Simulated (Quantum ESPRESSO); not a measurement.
# BAs (F-43m): modes at Γ and the response to a field, part 2 of 5

Aim: the zone-centre modes of BAs (F-43m).

Quantum ESPRESSO 7.5; DFT PBE, scalar-relativistic, plane waves, PseudoDojo norm-conserving pseudopotentials.

So far. Step 2 (A probe with smearing): A gap of 1.3 eV opens on this mesh, so the crystal is taken as an insulator; the start stands at 2.8 GPa. Step 4 (Ground state): The cell stands at -0.0030 GPa, close enough for phonons.

### 5. Linear response at Γ

At q = 0 one unit cell holds all displacements; symmetry groups them into irreducible representations that are solved one by one. The response to a field gives ε∞ and the Born charges, which polar modes need.

ph.in

```
phonons
 &inputph
    prefix='x',
    outdir='./tmp',
    fildyn='g.dyn',
    tr2_ph=1.0d-18,
    epsil=.true.,
 /
0.000000000000 0.000000000000 0.000000000000
```

Run with:

```
$ OMP_NUM_THREADS=1 mpirun -n 4 ph.x -nk 4 -in ph.in > ph.out
```

Output:

```text
[banners, grids, parts of the stress and lines that vanish by symmetry left out]
[banner, memory and clock lines left out]
Program PHONON v.7.5

     ./tmp/x.save/

     IMPORTANT: XC functional enforced from input :
     Exchange-correlation= PBE
                           (   1   4   3   4   0   0   0)
     Any further DFT definition will be discarded
     Please, verify this is what you really want

     G-vector sticks info

     Reading collected, re-writing distributed wavefunctions in ./tmp/

     Number and degeneracy of irreps per q-point
       N         xq(1)         xq(2)         xq(3)   N irreps
       1   0.000000000   0.000000000   0.000000000       2
        3   3

     Calculation of q =    0.0000000   0.0000000   0.0000000

     phonons

     bravais-lattice index     =            2
     lattice parameter (alat)  =       9.0876  a.u.
     unit-cell volume          =     187.6251 (a.u.)^3
     number of atoms/cell      =            2
     number of atomic types    =            2
     kinetic-energy cut-off    =      92.0000  Ry
     charge density cut-off    =     368.0000  Ry
     convergence threshold     =      1.0E-18
     beta                      =       0.7000
     number of iterations used =            4
     Exchange-correlation= PBE
                           (   1   4   3   4   0   0   0)

     celldm(1)=    9.08762  celldm(2)=    0.00000  celldm(3)=    0.00000
     celldm(4)=    0.00000  celldm(5)=    0.00000  celldm(6)=    0.00000

     crystal axes: (cart. coord. in units of alat)
               a(1) = ( -0.5000  0.0000  0.5000 )
               a(2) = (  0.0000  0.5000  0.5000 )
               a(3) = ( -0.5000  0.5000  0.0000 )

     reciprocal axes: (cart. coord. in units 2 pi/alat)
               b(1) = ( -1.0000 -1.0000  1.0000 )
               b(2) = (  1.0000  1.0000  1.0000 )
               b(3) = ( -1.0000  1.0000 -1.0000 )

     Atoms inside the unit cell:

     Cartesian axes

     site n.  atom      mass           positions (alat units)
        1  B      10.8100   tau(    1) = (    0.00000    0.00000    0.00000  )
        2  As     74.9216   tau(    2) = (   -0.25000    0.25000    0.25000  )

     Computing dynamical matrix for
                    q = (   0.0000000   0.0000000   0.0000000 )

     25 Sym.Ops. (with q -> -q+G )

     G cutoff =  769.8191  (  22227 G-vectors)     FFT grid: ( 40, 40, 40)
     number of k points=    72
                       cart. coord. in units 2pi/alat
        k(    1) = (   0.0000000   0.0000000   0.0000000), wk =   0.0011574
        k(    2) = (  -0.0833333   0.0833333  -0.0833333), wk =   0.0092593
        k(    3) = (  -0.1666667   0.1666667  -0.1666667), wk =   0.0092593
        [... further k-points left out ...]

     PseudoPot. # 1 for B  read from file:
     ./pseudo/B.upf
     Pseudo is Norm-conserving + core correction, Zval =  3.0
     Using radial grid of 1534 points,  4 beta functions with:
                l(1) =   0
                l(2) =   0
                l(3) =   1
                l(4) =   1

     PseudoPot. # 2 for As read from file:
     ./pseudo/As.upf
     Pseudo is Norm-conserving + core correction, Zval = 15.0
     Using radial grid of 1358 points,  6 beta functions with:
                l(1) =   0
                l(2) =   0
                l(3) =   1
                l(4) =   1
                l(5) =   2
                l(6) =   2

     Mode symmetry, T_d (-43m)  point group:

     Electric field:
     Dielectric constant
     Born effective charges as d Force / d E

     Atomic displacements:
     There are    2 irreducible representations

     Representation     1      3 modes -  To be done

     Representation     2      3 modes -  To be done

     Alpha used in Ewald sum =   2.8000

     Electric Fields Calculation

      iter #   1   av.it.:   7.7
      thresh= 1.000E-02 alpha_mix =  0.700 |ddv_scf|^2 =  4.166E-08

      iter #   2   av.it.:  14.8
      thresh= 2.041E-05 alpha_mix =  0.700 |ddv_scf|^2 =  2.593E-09

      iter #   3   av.it.:  15.1
      thresh= 5.092E-06 alpha_mix =  0.700 |ddv_scf|^2 =  2.384E-10

      iter #   4   av.it.:  14.9
      thresh= 1.544E-06 alpha_mix =  0.700 |ddv_scf|^2 =  1.290E-11

      iter #   5   av.it.:  14.4
      thresh= 3.591E-07 alpha_mix =  0.700 |ddv_scf|^2 =  1.737E-13

      iter #   6   av.it.:  14.6
      thresh= 4.167E-08 alpha_mix =  0.700 |ddv_scf|^2 =  1.905E-15

      iter #   7   av.it.:  14.6
      thresh= 4.365E-09 alpha_mix =  0.700 |ddv_scf|^2 =  1.022E-16

      iter #   8   av.it.:  14.7
      thresh= 1.011E-09 alpha_mix =  0.700 |ddv_scf|^2 =  6.775E-19

     End of electric fields calculation

          Dielectric constant in cartesian axis

          (       9.827695540      -0.000000000      -0.000000000 )
          (      -0.000000000       9.827695540       0.000000000 )
          (      -0.000000000       0.000000000       9.827695540 )

          Effective charges (d Force / dE) in cartesian axis without acoustic sum rule applied (asr)

           atom    1  B     Mean Z*:       -0.45159
      Ex  (       -0.45159       -0.00000       -0.00000 )
      Ey  (       -0.00000       -0.45159        0.00000 )
      Ez  (       -0.00000        0.00000       -0.45159 )
           atom    2  As    Mean Z*:        0.44621
      Ex  (        0.44621        0.00000        0.00000 )
      Ey  (        0.00000        0.44621       -0.00000 )
      Ez  (        0.00000       -0.00000        0.44621 )

          Effective charges Sum: Mean:       -0.00538
             -0.00538        0.00000        0.00000
              0.00000       -0.00538        0.00000
              0.00000        0.00000       -0.00538

          Effective charges (d Force / dE) in cartesian axis with asr applied:
           atom    1  B     Mean Z*:       -0.44890
      E*x (       -0.44890       -0.00000       -0.00000 )
      E*y (       -0.00000       -0.44890        0.00000 )
      E*z (       -0.00000        0.00000       -0.44890 )
           atom    2  As    Mean Z*:        0.44890
      E*x (        0.44890        0.00000        0.00000 )
      E*y (        0.00000        0.44890       -0.00000 )
      E*z (        0.00000       -0.00000        0.44890 )

     Representation #   1 modes #   1   2   3

     Self-consistent Calculation

      iter #   1   av.it.:  10.9
      thresh= 1.000E-02 alpha_mix =  0.700 |ddv_scf|^2 =  6.545E-06

      iter #   2   av.it.:  15.5
      thresh= 2.558E-04 alpha_mix =  0.700 |ddv_scf|^2 =  9.416E-07

      iter #   3   av.it.:  15.0
      thresh= 9.704E-05 alpha_mix =  0.700 |ddv_scf|^2 =  1.588E-09

      iter #   4   av.it.:  14.8
      thresh= 3.984E-06 alpha_mix =  0.700 |ddv_scf|^2 =  4.974E-11

      iter #   5   av.it.:  14.0
      thresh= 7.053E-07 alpha_mix =  0.700 |ddv_scf|^2 =  1.277E-12

      iter #   6   av.it.:  14.8
      thresh= 1.130E-07 alpha_mix =  0.700 |ddv_scf|^2 =  2.653E-14

[...]
End of self-consistent calculation

     Convergence has been achieved

     Representation #   2 modes #   4   5   6

     Self-consistent Calculation

[...]
iter #   2   av.it.:  14.6
      thresh= 1.596E-05 alpha_mix =  0.700 |ddv_scf|^2 =  1.833E-10

      iter #   3   av.it.:  15.2
      thresh= 1.354E-06 alpha_mix =  0.700 |ddv_scf|^2 =  1.666E-11

      iter #   4   av.it.:  15.1
      thresh= 4.082E-07 alpha_mix =  0.700 |ddv_scf|^2 =  1.669E-12

      iter #   5   av.it.:  15.0
      thresh= 1.292E-07 alpha_mix =  0.700 |ddv_scf|^2 =  4.518E-15

      iter #   6   av.it.:  14.9
      thresh= 6.721E-09 alpha_mix =  0.700 |ddv_scf|^2 =  5.973E-17

      iter #   7   av.it.:  14.6
      thresh= 7.728E-10 alpha_mix =  0.700 |ddv_scf|^2 =  1.891E-18

      iter #   8   av.it.:  14.8
      thresh= 1.375E-10 alpha_mix =  0.700 |ddv_scf|^2 =  2.424E-20

     End of self-consistent calculation

     Convergence has been achieved

     Number of q in the star =    1
     List of q in the star:
          1   0.000000000   0.000000000   0.000000000

          Dielectric constant in cartesian axis

          (       9.827695540      -0.000000000      -0.000000000 )
          (      -0.000000000       9.827695540       0.000000000 )
          (      -0.000000000       0.000000000       9.827695540 )

          Effective charges (d Force / dE) in cartesian axis without acoustic sum rule applied (asr)

           atom    1  B     Mean Z*:       -0.45159
      Ex  (       -0.45159       -0.00000       -0.00000 )
      Ey  (       -0.00000       -0.45159        0.00000 )
      Ez  (       -0.00000        0.00000       -0.45159 )
           atom    2  As    Mean Z*:        0.44621
      Ex  (        0.44621        0.00000        0.00000 )
      Ey  (        0.00000        0.44621       -0.00000 )
      Ez  (        0.00000       -0.00000        0.44621 )

          Effective charges Sum: Mean:       -0.00538
             -0.00538        0.00000        0.00000
              0.00000       -0.00538        0.00000
              0.00000        0.00000       -0.00538

          Effective charges (d Force / dE) in cartesian axis with asr applied:
           atom    1  B     Mean Z*:       -0.44890
      E*x (       -0.44890       -0.00000       -0.00000 )
      E*y (       -0.00000       -0.44890        0.00000 )
      E*z (       -0.00000        0.00000       -0.44890 )
           atom    2  As    Mean Z*:        0.44890
      E*x (        0.44890        0.00000        0.00000 )
      E*y (        0.00000        0.44890       -0.00000 )
      E*z (        0.00000       -0.00000        0.44890 )

     Diagonalizing the dynamical matrix

     q = (    0.000000000   0.000000000   0.000000000 )

 **************************************************************************
     freq (    1) =      -0.108852 [THz] =      -3.630923 [cm-1]
     freq (    2) =      -0.108852 [THz] =      -3.630923 [cm-1]
     freq (    3) =      -0.108852 [THz] =      -3.630923 [cm-1]
     freq (    4) =      20.325838 [THz] =     677.996976 [cm-1]
     freq (    5) =      20.325838 [THz] =     677.996976 [cm-1]
     freq (    6) =      20.325838 [THz] =     677.996976 [cm-1]
 **************************************************************************

     Mode symmetry, T_d (-43m)  point group:

     freq (   1-   3) =         -3.6  [cm-1]   --> T_2  G_15 P_4   I+R
     freq (   4-   6) =        678.0  [cm-1]   --> T_2  G_15 P_4   I+R
```

The job ended after 3.3 min (4 MPI ranks of Arm Neoverse V2, shared host).

This step gave:

| Item | Value |
| --- | --- |
| miss of the charge sum rule | 0.005380 e |
| largest acoustic frequency at the zone centre before the sum rule | -3.63 cm⁻¹ |
| highest optical zone-centre mode (no LO-TO term) | 678 cm⁻¹ |
| lowest optical zone-centre mode | 678 cm⁻¹ |
| mean high-frequency dielectric constant | 9.828 |
| largest Born charge in size (third of the trace) | 0.4516 e |

Born charge (rows field, columns displacement), before the sum rule (e), principal values of the symmetric part by kind of site:

```
atom  atoms with these values      low   middle     high     mean
  B1                        1  -0.4516  -0.4516  -0.4516  -0.4516
 As2                        1   0.4462   0.4462   0.4462   0.4462
```

In full for B1:

```
-0.4516  0.0000  0.0000
 0.0000 -0.4516  0.0000
 0.0000  0.0000 -0.4516
```

High-frequency dielectric tensor:

```
9.83 0.00 0.00
0.00 9.83 0.00
0.00 0.00 9.83
```

The acoustic modes at Γ come out as far as 3.6 cm⁻¹ from zero, where they should vanish, a small numerical error; the Born charges miss their sum rule by 0.0054 e, which is good.

### 6. Modes with the sum rule

A rigid shift of the crystal must cost nothing, but grids and finite bases break this; the acoustic sum rule is imposed before the matrix is diagonalised again. With Born charges the intensities follow, and the static dielectric tensor.

dynmat.in

```
 &input
    fildyn='g.dyn',
    asr='simple',
    fileig='dynmat.eig',
    lperm=.true.,
 /
```

Run with:

```
$ dynmat.x -in dynmat.in > dynmat.out
```

Output:

```text
[banner, memory and clock lines left out]
Program DYNMAT v.7.5

     Reading Dynamical Matrix from file g.dyn
     ...Force constants read
     ...epsilon and Z* read
     A direction for q was not specified:TO-LO splitting will be absent

     Polarizability (A^3 units)
     multiply by 0.253642 for Clausius-Mossotti correction
        19.531327   -0.000000   -0.000000
        -0.000000   19.531327    0.000000
        -0.000000    0.000000   19.531327

     IR activities are in (D/A)^2/amu units

# mode   [cm-1]    [THz]      IR
    1      0.00    0.0000    0.0000
    2      0.00    0.0000    0.0000
    3      0.00    0.0000    0.0000
    4    678.00   20.3259    0.4921
    5    678.00   20.3259    0.4921
    6    678.00   20.3259    0.4921

Electronic dielectric permittivity tensor (relative, adimensional)
         9.827696   -0.000000   -0.000000
        -0.000000    9.827696    0.000000
        -0.000000    0.000000    9.827696

 ... with zone-center polar mode contributions
         9.909822    0.000000    0.000000
         0.000000    9.909822    0.000000
         0.000000    0.000000    9.909822
```

It took 0.45 s on 1 thread.

Numbers from this step:

| Quantity | Value |
| --- | --- |
| mean static dielectric constant | 9.910 |

Unit eigenvectors of the mass-weighted matrix after the sum rule; no LO-TO term. The modes at Γ (shares of kinetic energy by element, %):

```
mode  frequency (cm⁻¹)  symmetry  B %  As %
   1               0.0  acoustic   13    87
   2               0.0  acoustic   13    87
   3               0.0  acoustic   13    87
   4             678.0        T2   87    13
   5             678.0        T2   87    13
   6             678.0        T2   87    13
```

Displacements in mode 4 (678.0 cm⁻¹), the largest set to 1:
```
B1   0.00  1.00  0.00
As2  0.00 -0.14  0.00
```

Degenerate modes summed, no LO-TO term. Lines of the infrared spectrum (strongest = 100):

```
position (cm⁻¹)  lines merged  label  IR intensity, relative
            678             3     T2                     100
```

Static dielectric tensor (ions relaxed, fixed cell):

```
9.91 0.00 0.00
0.00 9.91 0.00
0.00 0.00 9.91
```

The rule moves no optical mode by more than 0.1 cm⁻¹.

(Part 2 of 5 ends here.)

[Host names and launcher messages were left out of these logs when they were recorded.]

[Logs are printed without paths, hosts, clocks, repeated set-up lines and the standing remarks that a program may print on its own settings, such as how far it seeks lower states.]

[Hosts, paths, dates, database ids (printed as entryN), source tags and the programs' standing remarks are cut or masked in the printed files.]
